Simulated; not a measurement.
An input:

```yaml
crystal:
  lattice:
    - [3.3280716152, 0.0, 0.0]
    - [-1.6640358076, 2.8821945644, 0.0]
    - [0.0, 0.0, 5.2121495536]
  atoms:
    - { symbol: Sc, position: [0.3333333333, 0.6666666667, 0.25] }
    - { symbol: Sc, position: [0.6666666667, 0.3333333333, 0.75] }
hamiltonian:
  xc: r2scan
  pseudopotentials:
    kind: paw
    paw:
      Sc: "pseudopotentials/Sc.paw"
basis:
  ecutwfc: 500
  fft_grid_basis: typed
kpoints:
  mp_grid: { grid: [12, 12, 7], shift: [0, 0, 0] }
magnetization:
  spin_polarized: false
scf:
  occupations: { method: fermi_dirac, width: 0.1 }
  lower_state_search: "off"
output:
  stress: true
```

and its output:

```
Engine: dft, aarch64-unknown-linux-gnu
Pseudopotentials: kind: paw
Pseudopotential: Sc, paw, valence charge 11, recommended cutoff 500 eV (meta_gga) 
Functional definition: r2SCAN
  parameter k0 = 0.174
  parameter k1 = 0.065
  parameter a1 = 4.9479
  exchange = r2scan_x(k0 = k0, k1 = k1, a1 = a1)
  correlation = r2scan_c
Crystal: 2 atoms, lattice volume = 49.996 Å³
Basis set: ecut = 500 eV, 1243 PW (Γ), exchange–correlation on 100×100×160 points (64 copies of the dense FFT grid, shifted against one another)
Bands: 15, of which v1, the nominal top of the filled ones, is band 11 counted from 1 (10 counted from 0)
Symmetry: 24 space group operations
Space group: P63/mmc (ITA 194), of the structure as read, at distance tolerance 3.7e-5 Å
k-points: 76 of 1008
Non-local potential: Sc, projectors of the file, l = 0: 3, l = 1: 2, l = 2: 3, l = 3: 1
PAW form: soft (Blöchl's): semilocal exchange-correlation on the pseudo side does not see the compensation charge
PAW frozen core: Sc, regenerated for the run's functional (the file was generated under x = pbe(κ = 0.804, μ = 0.2195149727645171), c = pbe(β = 0.06672455060314922))
PAW one-centre angular grid: Sc, 590 points (default); XC on 160 Gauss nodes
Initial density: superposition of atomic densities (neutral atoms: chi_scale 0, normalization atom), corrected by the library's trained network
Initial wavefunctions: pseudopotential atomic-orbital guess
Functional: x = r2scan, c = r2scan; τ floored in thin density (d = 2e-4 eV/Å³)
SCF iter   1: F=-4281.177297 eV  HF=-4281.179580 eV  |F-HF|=2.28e-3  |Δ(HF+E_count)|=         —  Δρ=1.09e-2  dr2=6.03e-2  dr2_τ=4.94e-3  ethr=1.77e-3  ⟨swp⟩=3.1  Hψ=5177  notcnv=0
SCF iter   2: F=-4281.200837 eV  HF=-4281.207913 eV  |F-HF|=7.08e-3  |Δ(HF+E_count)|=   2.83e-2  Δρ=4.84e-3  dr2=1.37e-2  dr2_τ=3.90e-4  ethr=2.74e-4  ⟨swp⟩=3.0  Hψ=3040  notcnv=0
SCF iter   3: F=-4281.205418 eV  HF=-4281.205263 eV  |F-HF|=1.55e-4  |Δ(HF+E_count)|=   2.65e-3  Δρ=7.24e-4  dr2=1.43e-4  dr2_τ=4.56e-5  ethr=6.23e-5  ⟨swp⟩=2.7  Hψ=2467  notcnv=0
SCF iter   4: F=-4281.205448 eV  HF=-4281.205438 eV  |F-HF|=1.04e-5  |Δ(HF+E_count)|=   1.75e-4  Δρ=1.76e-4  dr2=8.17e-6  dr2_τ=7.58e-7  ethr=6.49e-7  ⟨swp⟩=2.3  Hψ=2284  notcnv=0
SCF iter   5: F=-4281.205449 eV  HF=-4281.205449 eV  |F-HF|=2.05e-7  |Δ(HF+E_count)|=   1.09e-5  Δρ=2.52e-5  dr2=1.32e-7  dr2_τ=1.94e-8  ethr=3.71e-8  ⟨swp⟩=3.0  Hψ=1921  notcnv=0
SCF iter   6: F=-4281.205449 eV  HF=-4281.205449 eV  |F-HF|=3.59e-9  |Δ(HF+E_count)|=   2.25e-7  Δρ=3.20e-6  dr2=4.93e-9  dr2_τ=3.34e-10  ethr=4.55e-10  ⟨swp⟩=4.0  Hψ=3403  notcnv=0
SCF 1 converged in 6 iterations: F = -4281.205449 eV  dr2 = 4.93e-9
SCF converged after 6 iterations
Free energy (F): -4281.205449 eV
Harris-Foulkes:  -4281.205449 eV  (|F-HF|=3.59e-9)
Internal energy: -4281.085704 eV  (E = F + TS)
E sigma→0 (E₀):  -4281.145577 eV
Entropy (-TS):   -0.119745 eV (-59.873 meV/atom)
Fermi energy:    9.122320 eV
--- Per-component energies (eV) ---
  E_band       = -363.783197
  E_kinetic    = 519.738554
  E_local      = -1690.811734  (includes V_loc(G=0)·N_el)
  E_nonlocal   = 163.577041
  E_hartree    = 574.867473
  E_xc         = -199.582637
  E_vxc        = -282.074329  (∫ρ·V_xc dr)
  E_paw        = -1927.787571  (= ΣΔE_a)
  E_vpaw       = -242.558923  (= ΣTr[D̂ρ^β])
  E_aug_tail   = 0.000010  (compensation charges beyond the density's cutoff)
  E_vtau       = 18.607911  (kinetic-family band-sum trace: ∫τ·v_τ [+ j·A + Jᵃ·Aᵃ] dr)
  E_ewald      = -1720.609856
  E_core_change = -0.476984  (= ΣΔE_core)
  E_smearing   = -0.119745  (= −TS)
  E_closure    = 0.000000  (closes the sum)
  Σ components = -4281.205449   (vs F -4281.205449, Δ=0.00e0)
--- Stress (GPa, compression-positive) ---
       -0.001958       0.000000       0.000000
       -0.000000      -0.001958      -0.000000
        0.000000      -0.000000      -0.031202
  P = ⅓ Tr σ = -0.0117 GPa (-0.117 kbar)
```

Launched by

```sh
dft run input.yaml --threads 2 --pin off --max-ram 5120MiB --backend cpu --events-out ev --progress --plain --runs-dir out
```

On 2 threads of Arm Neoverse V2 (shared host) this took about 3.2 s of wall time and 6.2 s of CPU time, with 0.45 GiB at the peak.
